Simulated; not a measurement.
Below is a relaxed structure of ScGa2As3. The cell was found from a proposed guess, not taken from experiment.

These are results of DFT PBE, scalar-relativistic, plane waves, PAW, not measurements. Cutoff 420 eV, Γ-centred mesh, Gaussian smearing, no spin polarisation.

```yaml
crystal:
  lattice:
    - [-1.90628, 2.76976, 5.77179]
    - [1.90628, -2.76976, 5.77179]
    - [1.90628, 2.76976, -5.77179]
  atoms:
    - { symbol: Sc, position: [0.00000, 0.00000, 0.00000] }
    - { symbol: Ga, position: [0.66654, 0.66654, 0.00000] }
    - { symbol: Ga, position: [0.33346, 0.33346, 0.00000] }
    - { symbol: As, position: [0.82693, 0.32693, 0.50000] }
    - { symbol: As, position: [0.17307, 0.67307, 0.50000] }
    - { symbol: As, position: [0.50000, 0.00000, 0.50000] }
```

Energies over the elements count from the elements' standard structures at the same level, with no fitted energy shifts.

Task: Find its symmetry and describe it.

Result: Immm (No. 71), with Sc and Ga ordered on rock salt sites. Conventional cell: a = 3.813 Å, b = 5.540 Å, c = 11.544 Å. Around Sc lie 6 As at 2.76–2.77 Å; around Ga lie 6 As at 2.66–2.77 Å; As on a site of symmetry mm2 has 4 Ga at 2.66–2.77 Å and 2 Sc at 2.76 Å; As on a site of symmetry mmm is surrounded by 4 Ga at 2.71 Å and 2 Sc at 2.77 Å.

Task: What is its formation energy per atom?

Result: −0.34 eV/atom.

Task: Is it a metal?

Result: Yes, bands cross the Fermi level on the 10×10×10 mesh.

The last run used a 10×10×10 mesh for its 6-atom cell and Gaussian smearing of 0.10 eV. The reference form of As is held partly by dispersion forces, which this level lacks. A structure relaxed within its symmetry needn't be a true minimum. Another cell of the same search, in Cmc2_1, lies 132 meV/atom lower, so this cell isn't the stable form at this level.

Wall time of the runs, where recorded: PBE single point (6 atoms), 41 s; PBE cell relaxation (3 runs, 6 to 12 atoms), 33 s to 6.1 min each. They ran on one thread of Intel Xeon Platinum 8488C (Sapphire Rapids). Launch command: `dft run input.yaml --threads 1 --pin off --max-ram 2560MiB --backend cpu --events-out ev --progress --plain --runs-dir out`. The times give a sense of scale, and aren't a controlled comparison. The hosts were shared, and the program was a development build.
